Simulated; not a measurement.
Theory: DFT PBE, scalar-relativistic, plane waves, PAW. Several structures of Sc2GaBiO2 from a search were relaxed, and the powder pattern of one of them was computed from 10° to 70° in 2θ (λ = 1.5406 Å).

Cu Kα1 powder pattern (kinematic, no thermal factors).
2θ (°) (relative intensity): 14.16 (52), 20.95 (36), 25.38 (46), 28.55 (82), 29.80 (100), 33.14 (68), 35.68 (20), 41.74 (82), 42.65 (54), 43.41 (4), 45.17 (16), 47.98 (9), 48.68 (9), 50.29 (16), 52.13 (59), 53.55 (18), 56.79 (11), 59.09 (10), 61.91 (17), 62.49 (7), 63.42 (4), 63.86 (6), 66.12 (2), 66.69 (7), 67.58 (20), 68.01 (3), 69.55 (24)

Problem. Which structure gives it?
A. Space group P-3m1 (No. 164), trigonal, a = 3.436 Å, c = 11.688 Å. Sc has 3 O at 2.02 Å, 3 Bi at 3.29 Å, 6 Sc at 3.44 Å and 3 Ga at 3.79 Å; Ga is surrounded by 6 Ga at 3.44 Å, 6 O at 3.45 Å and 6 Sc at 3.79 Å; around Bi lie 6 Sc at 3.29 Å, 6 Bi at 3.44 Å and 6 O at 3.61 Å; O is surrounded by 3 Sc at 2.02 Å, 6 O at 3.44 Å, 3 Ga at 3.45 Å and 3 Bi at 3.61 Å.
B. Space group P4/mmm (No. 123), tetragonal, a = 4.236 Å, c = 6.248 Å. Sc on its first site has 4 O at 2.12 Å, 4 Sc at 3.00 Å and 2 Ga at 3.12 Å; Ga has 4 Bi at 3.00 Å and 2 Sc at 3.12 Å; Bi is surrounded by 4 Ga at 3.00 Å and 2 Sc at 3.12 Å; around O lie 4 Sc at 2.12 Å; 1 more site not described.
C. Space group P3m1 (No. 156), trigonal, a = 3.463 Å, c = 10.777 Å. Around Sc on its first site lie 3 O at 2.12 Å, 3 Ga at 3.01 Å and 9 Sc at 3.46–3.50 Å; around Ga lie 3 Sc at 3.01 Å, 3 Bi at 3.04 Å, 6 Ga at 3.46 Å and 3 O at 3.57 Å; around Bi lie 3 Ga at 3.04 Å, 1 Sc at 3.37 Å, 6 Bi at 3.46 Å and 3 O at 3.79 Å; around O on its first site lie 3 Sc at 2.01 Å, 3 O at 3.06 Å, 6 O at 3.46 Å, 3 Sc at 3.62 Å and 3 Bi at 3.79 Å; 2 more sites not described.

Solution. B. Its strongest line, at 2θ = 29.80°, has d = λ/(2 sin θ) = 2.995 Å and is the (1 1 0) reflection of the conventional P4/mmm cell with a = 4.236 Å, c = 6.248 Å. The others have their strongest lines at 33.8° (P-3m1); 34.2° (P3m1). In energy it lies 12 meV/atom above the lowest of those shown.

These are computed cells and needn't be stable.

Run times: 3 of the runs behind this (PBE cell relaxation; inputs of 6 atoms) took 2.6 to 7.8 min of wall time each, on one thread of Intel Xeon at 2.5 GHz (Skylake/Cascade Lake). Launch command: `dft run input.yaml --threads 1 --pin off --max-ram 2560MiB --backend cpu --events-out ev --progress --plain --runs-dir out`. The hosts were shared with other jobs. The program was a development build.
